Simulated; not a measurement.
ZnCdS2 as one 4-atom ordering (R3m) on the zincblende lattice, relaxed with r2SCAN: 4 runs in a PAW code, each a calculation of independent-particle optics. Space group R3m (No. 160), trigonal; conventional cell a = 3.967 Å, c = 19.698 Å, 22.37 Å³ an atom. Zn has 4 S at 2.32–2.40 Å; Cd has 4 S at 2.50–2.53 Å; S has 3 Zn at 2.40 Å and 1 Cd at 2.53 Å; S has 1 Zn at 2.32 Å and 3 Cd at 2.50 Å. Computed, not measured; no magnetism was allowed, and whether the structure is a known phase isn't checked.

```yaml
crystal:
  lattice:
    - [1.98358, 1.14522, 6.56592]
    - [-1.98358, 1.14522, 6.56592]
    - [0.00000, -2.29044, 6.56592]
  atoms:
    - { symbol: Zn, position: [0.00021, 0.00021, 0.00021] }
    - { symbol: Cd, position: [0.49800, 0.49800, 0.49800] }
    - { symbol: S, position: [0.36944, 0.36944, 0.36944] }
    - { symbol: S, position: [0.88235, 0.88235, 0.88235] }
```

On meshes this coarse, single peaks can be features of the mesh. No local fields, no excitons; the zone sum runs over the cells of the mesh, and ε∞ includes the bands left out of the spectrum. Up to four peaks are listed, those above 15 % of the tallest and inside the complete range; the four can differ from row to row. Rows marked drawn have settings drawn at random (some not listed).

| functional | k mesh | broadening (eV) | scissors (eV) | range (eV) | settings | direct gap on the mesh before scissors (eV) | ε∞ xx | ε∞ yy | ε∞ zz | complete up to (eV) | tallest peaks of mean ε₂ (eV) |
| --- | --- | --- | --- | --- | --- | --- | --- | --- | --- | --- | --- |
| PBE | 6×6×6 | 0.1 | 0.00 | 0–13 | chosen | 1.34 | 6.42 | 6.42 | 6.62 | 13.0 | 3.90 5.70 7.25 7.75 |
| r2SCAN | 6×6×6 | 0.1 | 0.00 | 0–13 | chosen | 1.82 | 5.65 | 5.65 | 5.83 | 13.0 | 6.15 6.70 7.60 7.90 |
| PBE | 6×6×6 | 0.1 | 1.10 (to HSE06) | 0–13 | chosen | 1.34 | 5.49 | 5.49 | 5.65 | 13.0 | 5.00 6.80 8.35 8.85 |

Q: Estimate from these rows what the further settings give.
```csv
functional,k mesh,broadening (eV),scissors (eV),range (eV),settings
r2SCAN,4×4×4,0.25,1.00,2–6,drawn
```

A:
```tsv
functional	k mesh	broadening (eV)	scissors (eV)	range (eV)	settings	direct gap on the mesh before scissors (eV)	ε∞ xx	ε∞ yy	ε∞ zz	complete up to (eV)	tallest peaks of mean ε₂ (eV)
r2SCAN	4×4×4	0.25	1.00	2–6	drawn	1.82	5.02	5.02	5.16	6.0	none
```

Spin-orbit coupling is left out.

Cost: 4 timed runs behind this (inputs of 4 atoms) took 43 to 67 s of wall time each, on 4 threads of Arm Neoverse V1. Launch command: `dft run input.yaml --threads 4 --pin off --max-ram 3686MiB --backend cpu --events-out ev --progress --plain --runs-dir out`. The hosts were shared, and the program was a development build.
